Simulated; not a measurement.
# F started on an O site in cubic perovskite SrZrO3, 40 atoms, charge −1

Theory: DFT, PBEsol, PAW, plane waves.

Command:

```sh
dft run in.yaml --threads 8 --pin off --max-ram 17100MiB --runs-dir r --events-out ev --progress --plain
```

The input less its lattice and atoms:

```yaml
crystal:
  symmetry: { detect: false }
kpoints:
  mp_grid: { grid: [1, 1, 1], shift: [0.25, 0.25, 0.25] }
hamiltonian:
  xc: pbesol
total_charge: -1
scf:
  occupations: { method: fermi_dirac, width: 0.01 }
relax:
  f_tol: 0.03
  max_steps: 80
  escape_saddle: false
  adjacent_minimum: "off"
output:
  forces: true
  eigenvalues: true
  populations: true
  charged_corrections: { epsilon: 30 }
```

Start:

```xyz
40
Lattice="8.2600 0.0000 0.0000 0.0000 8.2600 0.0000 0.0000 0.0000 8.2600" Properties=species:S:1:pos:R:3 pbc="T T T"
Sr    8.2318    8.2259    8.2541
Sr    8.2543    8.2426    4.1277
Sr    0.0037    4.1290    8.2511
Sr    0.0135    4.1423    4.1357
Sr    4.1257    8.2514    8.2547
Sr    4.0888    0.0083    4.0951
Sr    4.1404    4.1320    0.0055
Sr    4.1272    4.1323    4.0963
Zr    2.0673    2.0576    2.0413
Zr    2.0867    2.1134    6.1704
Zr    2.0550    6.1450    2.0778
Zr    2.0943    6.2022    6.1815
Zr    6.1722    2.0633    2.1016
Zr    6.1899    2.0415    6.2002
Zr    6.2001    6.1789    2.0406
Zr    6.1810    6.2227    6.1859
O     2.0744    2.0657    8.2373
O     2.0383    6.2010    8.2427
O     2.0551    6.1916    4.1110
O     6.2006    2.0653    8.2439
O     6.1617    2.0318    4.1337
O     6.1816    6.1976    0.0103
O     6.2049    6.2066    4.1350
O     8.2426    2.0860    2.0551
O     0.0418    2.0797    6.1746
O     8.2346    6.1936    2.0813
O     0.0070    6.1731    6.2078
O     4.1118    2.0836    2.0491
O     4.1694    2.0778    6.1984
O     4.1131    6.1858    2.0243
O     4.1551    6.2449    6.2134
O     2.0705    0.0087    2.0382
O     2.0573    0.0067    6.2039
O     2.0560    4.1064    2.0570
O     2.0512    4.1293    6.2089
O     6.2067    0.0141    2.0533
O     6.1941    0.0044    6.1664
O     6.2194    4.1045    2.0703
O     6.1789    4.1089    6.1930
F     2.0708    2.0939    4.1168
```

Steps:

| step | energy less the first (eV) | largest force component (eV/Å) |
| --- | --- | --- |
| start | 0.000 | 3.602 |
| 1 | -0.590 | 1.456 |
| 2 | -0.829 | 0.372 |
| 3 | -1.289 | 1.238 |
| 4 | -1.752 | 1.815 |
| 5 | -2.577 | 0.930 |
| 6 | -3.075 | 0.313 |
| 7 | -3.215 | 0.314 |
| 8 | -3.236 | 0.168 |
| 9 | -3.244 | 0.086 |
| 10 | -3.247 | 0.020 |
| 11 | -3.247 | 0.020 |

A structure on the way, about -3.08 eV from the start:

```xyz
40
Lattice="8.2600 0.0000 0.0000 0.0000 8.2600 0.0000 0.0000 0.0000 8.2600" Properties=species:S:1:pos:R:3 pbc="T T T"
Sr    8.1247    8.1676    0.0343
Sr    8.1209    8.2396    4.2170
Sr    0.1120    4.1624    8.1397
Sr    0.0935    4.1289    3.9690
Sr    4.0624    8.1696    0.1064
Sr    4.0920    8.1888    4.2416
Sr    4.2846    4.1322    8.1531
Sr    4.3198    4.1535    3.9716
Zr    2.0373    2.0448    1.9765
Zr    2.0496    2.0234    6.3011
Zr    2.0615    6.2050    2.0654
Zr    2.0703    6.1727    6.1649
Zr    6.1970    2.0540    2.0608
Zr    6.2066    2.0687    6.1746
Zr    6.2002    6.1929    2.0460
Zr    6.2023    6.1781    6.1892
O     1.6792    1.7812    0.0065
O     1.7391    6.4465    8.2512
O     2.4357    5.9264    4.1226
O     6.5642    2.2967    0.0064
O     5.8390    1.8128    4.1315
O     6.5608    5.9761    8.2396
O     5.8722    6.3755    4.1087
O     0.0057    1.8563    2.5067
O     8.2535    2.4264    5.8072
O     8.2574    6.5095    2.3790
O     8.2483    5.8906    5.8415
O     4.1019    2.4023    1.7494
O     4.0981    1.7608    6.5213
O     4.1293    5.9694    1.6866
O     4.1237    6.5597    6.4957
O     2.3839    0.0212    2.3057
O     1.7311    0.0141    5.8541
O     1.6916    4.1258    1.9018
O     2.2893    4.1194    6.5304
O     5.9243    0.0031    1.7947
O     6.5358    0.0029    6.3230
O     6.3881    4.1390    2.3684
O     5.7668    4.1402    6.0412
F     2.5348    2.3715    4.1409
```

End:

```
Sr Zr O F
1.0
     8.26000    0.00000    0.00000
     0.00000    8.26000    0.00000
     0.00000    0.00000    8.26000
Sr Zr O F
8 8 23 1
Direct
  0.97403 0.99199 0.01750
  0.97766 0.99952 0.51798
  0.01787 0.50598 0.98257
  0.01434 0.50615 0.47844
  0.48325 0.99503 0.02051
  0.48561 0.99240 0.52129
  0.52214 0.50254 0.98028
  0.52714 0.50882 0.47652
  0.24741 0.24799 0.23765
  0.24498 0.24668 0.76310
  0.24995 0.75082 0.25092
  0.24998 0.74950 0.74931
  0.75029 0.25009 0.24927
  0.74941 0.25035 0.74770
  0.75097 0.75043 0.24827
  0.75005 0.74984 0.74918
  0.19756 0.21055 0.99849
  0.20674 0.78680 0.99909
  0.29575 0.71079 0.50134
  0.79541 0.28437 0.99901
  0.70229 0.21425 0.49704
  0.79505 0.71610 0.99965
  0.70601 0.78217 0.49852
  0.00228 0.21748 0.29915
  0.00104 0.28179 0.69492
  0.00135 0.78536 0.29366
  0.99856 0.71665 0.70574
  0.49668 0.28671 0.20474
  0.49673 0.21638 0.79186
  0.49952 0.71658 0.20534
  0.50092 0.78490 0.79310
  0.29681 0.00239 0.27904
  0.22552 0.00125 0.69757
  0.20509 0.49907 0.22629
  0.27120 0.49764 0.79645
  0.72558 0.99976 0.20429
  0.79188 0.00076 0.77286
  0.77457 0.50054 0.29313
  0.70511 0.49992 0.72374
  0.30464 0.29083 0.50121
```

The run converged.

Time: 38 s of wall time on 8 threads of a Platinum 8375C processor, on a host shared with other runs; peak host memory 1.1 GiB.

(1) How much energy did the relaxation gain, and which atom moved most?

The run had no spin, and a state with a moment may lie lower. The one k point has no symmetry partners, which can distort the end along one axis.

Answers

(1) 3.25 eV in 11 steps, from a start with small random displacements (the gain also holds any tilting of the ideal host); atom 17 (O) moved 0.55 Å, the median atom 0.41 Å (drift of the whole cell removed).
